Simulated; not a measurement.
## IrO2 (CdI2-type structure)

Method: PBE, scalar-relativistic; collinear spin; PAW, 420 eV, 12×12×8 k-mesh, Gaussian smearing of 0.05 eV; PAW files: the program's generated set soft_2.

```cif
data_structure
_symmetry_space_group_name_H-M 'P 1'
_symmetry_Int_Tables_number 1
_cell_length_a 3.1481
_cell_length_b 3.1481
_cell_length_c 5.1525
_cell_angle_alpha 90.000
_cell_angle_beta 90.000
_cell_angle_gamma 120.000
_cell_volume 44.22
loop_
_atom_site_label
_atom_site_type_symbol
_atom_site_fract_x
_atom_site_fract_y
_atom_site_fract_z
_atom_site_occupancy
Ir1 Ir 0.00000 0.00000 0.00000 1
O1 O 0.33333 0.66667 0.17297 1
O2 O 0.66667 0.33333 0.82703 1
```

This is a trial structure; measured cells of the compound in the Crystallography Open Database are in space group P42/mnm.

Magnetic state: weakly polarised, site spin moments Ir 0.09 μB.

Question: Which orbitals carry the states at the Fermi level, and how many states are there?

Answer: Within 0.1 eV of it: Ir 5d 61 %, O 2p 38 % (shares among the projected shells; no valence p shell of Ir is among them). The density of states at the Fermi level is about 2.9 states/eV per cell, averaged over 0.3 eV.

Density of states (tetrahedra, averaged over 0.3 eV; states/eV per cell of 3 atoms; energy in eV from the Fermi level; projections on Löwdin-orthogonalised atomic orbitals, summed over sites):

| E | total | O 2p | Ir 5d down | Ir 5d up | O 2s | Ir 6s |
| --- | --- | --- | --- | --- | --- | --- |
| -5.80 | 0.99 | 0.74 | 0.08 | 0.08 | 0.03 | 0.05 |
| -5.50 | 0.73 | 0.58 | 0.05 | 0.05 | 0.02 | 0.03 |
| -5.20 | 0.64 | 0.54 | 0.03 | 0.03 | 0.01 | 0.02 |
| -4.90 | 2.48 | 1.69 | 0.28 | 0.39 | 0.05 | 0.04 |
| -4.60 | 4.76 | 3.40 | 0.56 | 0.57 | 0.09 | 0.09 |
| -4.30 | 4.61 | 3.29 | 0.61 | 0.51 | 0.10 | 0.05 |
| -4.00 | 0.63 | 0.43 | 0.09 | 0.09 | 0.00 | 0.01 |
| -3.70 | 0.45 | 0.33 | 0.06 | 0.05 | 0.00 | 0.00 |
| -3.40 | 0.86 | 0.75 | 0.04 | 0.04 | 0.00 | 0.00 |
| -3.10 | 1.78 | 1.65 | 0.05 | 0.06 | 0.01 | 0.00 |
| -2.80 | 3.26 | 2.99 | 0.10 | 0.11 | 0.01 | 0.02 |
| -2.50 | 1.23 | 1.14 | 0.05 | 0.02 | 0.00 | 0.00 |
| -2.20 | 0.00 | 0.00 | 0.00 | 0.00 | 0.00 | 0.00 |
| -1.90 | 0.14 | 0.01 | 0.03 | 0.10 | 0.00 | 0.00 |
| -1.60 | 1.30 | 0.10 | 0.52 | 0.66 | 0.00 | 0.01 |
| -1.30 | 2.45 | 0.28 | 0.98 | 1.15 | 0.01 | 0.02 |
| -1.00 | 4.24 | 0.60 | 1.71 | 1.82 | 0.02 | 0.06 |
| -0.70 | 3.65 | 0.90 | 1.35 | 1.27 | 0.03 | 0.07 |
| -0.40 | 2.87 | 0.89 | 1.03 | 0.83 | 0.03 | 0.05 |
| -0.10 | 2.69 | 0.98 | 0.75 | 0.90 | 0.02 | 0.03 |
| 0.20 | 1.59 | 0.59 | 0.63 | 0.32 | 0.01 | 0.02 |
| 0.50 | 1.07 | 0.37 | 0.33 | 0.26 | 0.02 | 0.08 |
| 0.80 | 0.00 | 0.00 | 0.00 | 0.00 | 0.00 | 0.00 |
| 1.10 | 0.00 | 0.00 | 0.00 | 0.00 | 0.00 | 0.00 |
| 1.40 | 0.00 | 0.00 | 0.00 | 0.00 | 0.00 | 0.00 |
| 1.70 | 0.00 | 0.00 | 0.00 | 0.00 | 0.00 | 0.00 |
| 2.00 | 0.00 | 0.00 | 0.00 | 0.00 | 0.00 | 0.00 |
| 2.30 | 0.08 | 0.02 | 0.00 | 0.04 | 0.01 | 0.00 |
| 2.60 | 4.17 | 1.26 | 1.12 | 1.32 | 0.37 | 0.00 |
| 2.90 | 1.50 | 0.50 | 0.51 | 0.34 | 0.10 | 0.00 |
| 3.20 | 1.61 | 0.62 | 0.42 | 0.45 | 0.06 | 0.01 |
| 3.50 | 1.92 | 0.80 | 0.50 | 0.51 | 0.04 | 0.01 |
| 3.80 | 2.89 | 1.31 | 0.77 | 0.73 | 0.02 | 0.01 |
| 4.10 | 0.91 | 0.43 | 0.24 | 0.22 | 0.00 | 0.01 |
| 4.40 | 0.28 | 0.13 | 0.08 | 0.05 | 0.00 | 0.01 |
| 4.70 | 0.08 | 0.01 | 0.00 | 0.00 | 0.01 | 0.04 |
| 5.00 | 0.11 | 0.01 | 0.00 | 0.00 | 0.02 | 0.06 |

For elements this heavy, spin–orbit coupling would shift levels and gaps; it isn't included here. The run wasn't fully tested for a lower electronic state. So small a moment in a metal hangs on mesh and smearing, and semilocal functionals can overstate it, so the real crystal may have none. Site moments are of spin, integrated over atomic spheres. The structure is built of weakly bound layers, and this functional has no dispersion term, so their spacing and all that hangs on it (volume, the soft elastic constants, low modes, dielectric constants) are poorly given.

Timing: the run behind this (3 atoms in its input, 2 SCF iterations) took 35 s of wall time on 2 threads of Arm Neoverse V2, with a peak memory of 0.69 GiB. The command was `dft run input.yaml --threads 2 --pin off --max-ram 2662MiB --backend cpu --events-out ev --progress --plain --runs-dir out`. The host was shared with other jobs. The program was a development build.
